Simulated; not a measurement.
Structure: B4Sb3P, ordered on the zincblende lattice (Amm2) with 8 atoms a cell, at its r2SCAN minimum. The symmetry is Amm2 (No. 38, orthorhombic); conventional cell a = 3.591 Å, b = 7.179 Å, c = 10.170 Å, 16.38 Å³ an atom. Around P lie 4 B at 2.02–2.13 Å; around Sb lie 4 B at 2.19–2.31 Å; around Sb lie 4 B at 2.20–2.27 Å; around B lie 2 P at 2.13 Å and 2 Sb at 2.31 Å; around B lie 1 P at 2.02 Å and 3 Sb at 2.25–2.27 Å; around B lie 4 Sb at 2.19–2.20 Å.

```cif
data_structure
_symmetry_space_group_name_H-M 'Amm2'
_symmetry_Int_Tables_number 38
_cell_length_a 3.5909
_cell_length_b 7.1788
_cell_length_c 10.1698
_cell_angle_alpha 90.000
_cell_angle_beta 90.000
_cell_angle_gamma 90.000
_cell_volume 262.16
loop_
_atom_site_label
_atom_site_type_symbol
_atom_site_symmetry_multiplicity
_atom_site_Wyckoff_symbol
_atom_site_fract_x
_atom_site_fract_y
_atom_site_fract_z
_atom_site_occupancy
P1 P 2 a 0.00000 0.50000 0.50262 1
Sb1 Sb 4 e 0.50000 0.25273 0.74956 1
Sb2 Sb 2 a 0.00000 0.50000 0.99967 1
B1 B 2 b 0.50000 0.50000 0.39082 1
B2 B 4 d 0.00000 0.76951 0.11621 1
B3 B 2 b 0.50000 0.50000 0.87535 1
```

The questions ask for values computed with an electronic-structure code on this geometry. The cell comes from a prototype generator: it can be a known phase or a hypothetical one. No magnetic order is allowed.

Given (8×4×4 mesh): With PBE the valence top lies at Γ and the conduction bottom at T, 0.50 eV higher; the smallest vertical gap, at Γ, is 0.59 eV.

Question: What does PBE+SOC give for the gap (8×4×4 mesh)?

Answer: With PBE+SOC the valence top lies at Γ and the conduction bottom at T, 0.45 eV higher; the smallest vertical gap, at Γ, is 0.55 eV. The gap differs by -0.05 eV from PBE's.

Question: What does r2SCAN give for the gap (8×4×4 mesh)?

Answer: r2SCAN gives an indirect gap of 0.60 eV, from Γ to T; the least direct gap is 0.69 eV at Γ. The gap differs by +0.10 eV from PBE's.

Question: Estimate the gap with HSE06 on 4×4×4.

Answer: With HSE06 the valence top lies at Γ and the conduction bottom at T, 1.03 eV higher; the smallest vertical gap, at Γ, is 1.13 eV. The gap differs by +0.53 eV from PBE's.

Question: How does the gap change from PBE to PBE0 (4×4×4)?

Answer: PBE0 gives an indirect gap of 1.70 eV, from Γ to T; the least direct gap is 1.80 eV at Γ. The gap differs by +1.20 eV from PBE's.

Question: What do these levels agree on?

Answer: r2SCAN covers 19 % of the step from PBE to HSE06, while HSE06 needs about 11 times r2SCAN's rough cost (on a coarser mesh). For gaps to 0.1 eV, spin-orbit coupling (up to 0.04 eV here) can be left out. All these functionals give a gap of the same kind, indirect.

Only the levels marked +SOC include spin-orbit coupling.

Run times: 7 timed runs behind this (inputs of 8 atoms) took 31 s to 7.3 min of wall time each (median 1.7 min), on 4 threads of AMD EPYC (Zen 3). For example: PBE band structure, 31 s; r2SCAN single point, 33 s; PBE relaxation, 65 s; r2SCAN relaxation, 1.7 min; HSE06 single point, 6.6 min; PBE0 single point, 7.3 min. Launch command: `dft run input.yaml --threads 4 --pin off --max-ram 6451MiB --backend cpu --events-out ev --progress --plain --runs-dir out`. The times give a sense of scale, and aren't a controlled comparison. The hosts were shared, so the times are rough. The program was a development build.
